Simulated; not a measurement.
Level of theory: DFT PBE, scalar-relativistic, plane waves, PAW. Settings: cutoff 420 eV, Γ-centred meshes spaced at most about 0.3 Å⁻¹, and about 0.25 Å⁻¹ or finer for metals (2π included), Gaussian smearing. No spin polarisation.

Each guess is relaxed in cell and atoms at zero pressure, on a coarse mesh first where it starts far from rest and then on a converged one. The steps can't lower the symmetry of the start, but it can rise. Energies are static (0 K, no zero-point motion).

Two unrelaxed guesses for BP4:

Guess 1.

```yaml
crystal:
  lattice:
    - [4.20420, 0.00000, 0.00000]
    - [-2.10210, 3.64095, 0.00000]
    - [0.00000, 0.00000, 6.24292]
  atoms:
    - { symbol: B, position: [0.00000, 0.00000, 0.50000] }
    - { symbol: P, position: [0.33333, 0.66667, 0.15635] }
    - { symbol: P, position: [0.66667, 0.33333, 0.84365] }
    - { symbol: P, position: [0.33333, 0.66667, 0.78032] }
    - { symbol: P, position: [0.66667, 0.33333, 0.21968] }
```

Guess 2.

```yaml
crystal:
  lattice:
    - [4.08318, 0.00000, 0.00000]
    - [-2.04159, 3.53613, 0.00000]
    - [0.00000, 0.00000, 5.88138]
  atoms:
    - { symbol: B, position: [0.00000, 0.00000, 0.50000] }
    - { symbol: P, position: [0.50000, 0.00000, 0.50000] }
    - { symbol: P, position: [0.00000, 0.50000, 0.50000] }
    - { symbol: P, position: [0.50000, 0.50000, 0.50000] }
    - { symbol: P, position: [0.00000, 0.00000, 0.00000] }
```

Question: Do they relax into the same structure? If not, which is lower?

Answer: No. Guess 1 ends lower, by 219 meV/atom. Guess 1: P-3m1 at 19.1 Å³/atom → P6/mmm at 14.6 Å³/atom; Guess 2: P6/mmm at 17.0 Å³/atom → P6/mmm at 16.0 Å³/atom. Counting P atoms around B (those within 1.25 times the shortest such distance or 1.15 times the sum of covalent radii, 1.27 where that leaves under three; the shortest distance is added where it exceeds 1.18 times the sum of covalent radii), the end of guess 1 has B 12 from 2.6 Å and the end of guess 2 has B 2. The end of guess 1 and the end of guess 2 both hold P–P nets. End of guess 1. Conventional cell: a = 4.133 Å, c = 4.947 Å. Around B lie 12 P at 2.65 Å; P has 4 P at 2.28–2.39 Å, 3 B at 2.65 Å and 1 P at 2.66 Å. End of guess 2. Conventional cell: a = 4.913 Å, c = 3.819 Å. B has 2 P at 1.91 Å and 6 P at 2.46 Å; P on a site of symmetry mmm is surrounded by 2 B at 2.46 Å and 4 P at 2.46 Å; around P on a site of symmetry 6/mmm lie 2 B at 1.91 Å.

Ends held by symmetry can be saddle points. Neither end is the lowest form computed: that has space group P-6m2 (No. 187) and lies 0.45 eV/atom below the better end. Even the lowest of the cells shown lies +0.86 eV/atom against the elements. Weakly bound directions are ill-defined at this level, which has no dispersion term (P6/mmm at 16.0 Å³/atom), and this can change margins and order among such cells. In P6/mmm at 14.6 Å³/atom, P6/mmm at 16.0 Å³/atom an odd number of electrons in the primitive cell allows no gap without spin; a larger cell or a magnetic state could open one. Some candidate types were left out of the draw beforehand, so a known form may be missing.
